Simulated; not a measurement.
**Cs$_{2}$MnS$_{2}$ (I4/mmm) at 2 levels of theory**

One geometry, relaxed with PBE; plane waves with PAW potentials, scalar-relativistic. Collinear spin, ending at 5.0 μB a primitive cell. Gaps are the least over mesh and band path; pressure is positive in compression.

Space group I4/mmm (No. 139). a = 6.620 Å, b = 6.620 Å, c = 13.679 Å, α = 90.00°, β = 90.00°, γ = 90.00°
```
atom  site  symmetry       x       y       z
  Cs    4d      -4m2  0.0000  0.5000  0.2500
  Mn    2a     4/mmm  0.0000  0.0000  0.0000
   S    4e       4mm  0.0000  0.0000  0.1611
```

```
level  cutoff (eV)  k mesh  gap (eV)  pressure (GPa)  largest moment (μB)
  PBE          420   6×6×6      0.83             0.0                 3.84
```

Question: What comes out on the same cell with r2SCAN?

Answer:
```csv
level,cutoff (eV),k mesh,gap (eV),pressure (GPa),largest moment (μB)
r2SCAN,500,6×6×6,1.54,0.0,3.98
```

The state reached may not be the lowest one. Spin-orbit coupling matters for the bands of heavy elements and is left out. Moments started parallel, and an antiferromagnetic order may lie lower.

It was reached by relaxing an invented guess, and it needn't be the stable form of this composition.

Cost: 4 of the runs behind this (inputs of 5 atoms) took 66 s to 8 min of wall time each, on one thread of Arm Neoverse V1. Among them: PBE cell relaxation (2 runs), 66 s to 2.1 min each; r2SCAN single point, 8 min. The times give a sense of scale, and aren't a controlled comparison. The hosts were shared, and the program was a development build.
